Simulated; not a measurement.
Theory: DFT PBE, scalar-relativistic, plane waves, PAW. All cells share a 420 eV cutoff and Γ-centred k meshes spaced at most about 0.3 Å⁻¹ (about 0.25 or finer for metals, 2π included). Spin is collinear in cells that carry moments; the others ran without spin or lost their moments.

Each guess is relaxed in cell and atoms at zero pressure, on a coarse mesh first where it starts far from rest and then on a converged one. The steps can't lower the symmetry of the start, but it can rise. Energies are static (0 K, no zero-point motion).

Two unrelaxed guesses for HfNbF3:

Guess 1.

```cif
data_structure
_symmetry_space_group_name_H-M 'P6/mmm'
_symmetry_Int_Tables_number 191
_cell_length_a 4.1295
_cell_length_b 4.1295
_cell_length_c 5.0492
_cell_angle_alpha 90.000
_cell_angle_beta 90.000
_cell_angle_gamma 120.000
_cell_volume 74.57
loop_
_atom_site_label
_atom_site_type_symbol
_atom_site_symmetry_multiplicity
_atom_site_Wyckoff_symbol
_atom_site_fract_x
_atom_site_fract_y
_atom_site_fract_z
_atom_site_occupancy
Hf1 Hf 1 b 0.00000 0.00000 0.50000 1
Nb1 Nb 1 a 0.00000 0.00000 0.00000 1
F1 F 3 f 0.50000 0.00000 0.00000 1
```

Guess 2.

```cif
data_structure
_symmetry_space_group_name_H-M 'Pm-3m'
_symmetry_Int_Tables_number 221
_cell_length_a 4.0071
_cell_length_b 4.0071
_cell_length_c 4.0071
_cell_angle_alpha 90.000
_cell_angle_beta 90.000
_cell_angle_gamma 90.000
_cell_volume 64.34
loop_
_atom_site_label
_atom_site_type_symbol
_atom_site_symmetry_multiplicity
_atom_site_Wyckoff_symbol
_atom_site_fract_x
_atom_site_fract_y
_atom_site_fract_z
_atom_site_occupancy
Hf1 Hf 1 a 0.00000 0.00000 0.00000 1
Nb1 Nb 1 b 0.50000 0.50000 0.50000 1
F1 F 3 c 0.00000 0.50000 0.50000 1
```

Question: Where do they end, and which end is lower?

Answer: Guess 2 ends lower, by 155 meV/atom. Guess 1: P6/mmm at 14.9 Å³/atom → P6/mmm at 18.4 Å³/atom; Guess 2: Pm-3m at 12.9 Å³/atom → Pm-3m (cubic perovskite type) at 16.6 Å³/atom. Counting F atoms around Hf and Nb (those within 1.25 times the shortest such distance or 1.15 times the sum of covalent radii, 1.27 where that leaves under three; the shortest distance is added where it exceeds 1.18 times the sum of covalent radii), the end of guess 1 has Hf 12 from 3.5 Å, Nb 6 and the end of guess 2 has Hf 12 from 3.1 Å, Nb 6. End of guess 1. Conventional cell: a = 4.379 Å, c = 5.551 Å. Hf has 2 Nb at 2.78 Å; Nb has 6 F at 2.19 Å and 2 Hf at 2.78 Å; F is surrounded by 4 F at 2.19 Å and 2 Nb at 2.19 Å. End of guess 2. Conventional cell: a = 4.361 Å. Hf is surrounded by 12 F at 3.08 Å; Nb is surrounded by 6 F at 2.18 Å; F is surrounded by 2 Nb at 2.18 Å, 4 Hf at 3.08 Å and 8 F at 3.08 Å.

Ends held by symmetry can be saddle points. Neither end is the lowest form computed: that has space group Amm2 (No. 38) and lies 1.12 eV/atom below the better end. These runs have no spin–orbit coupling, which can matter for Hf. A magnetic state wasn't ruled out in cells without spin, among them P6/mmm. The magnetic state reached may not be the lowest. Some types were kept out of the candidates beforehand, so the set may lack a known form.
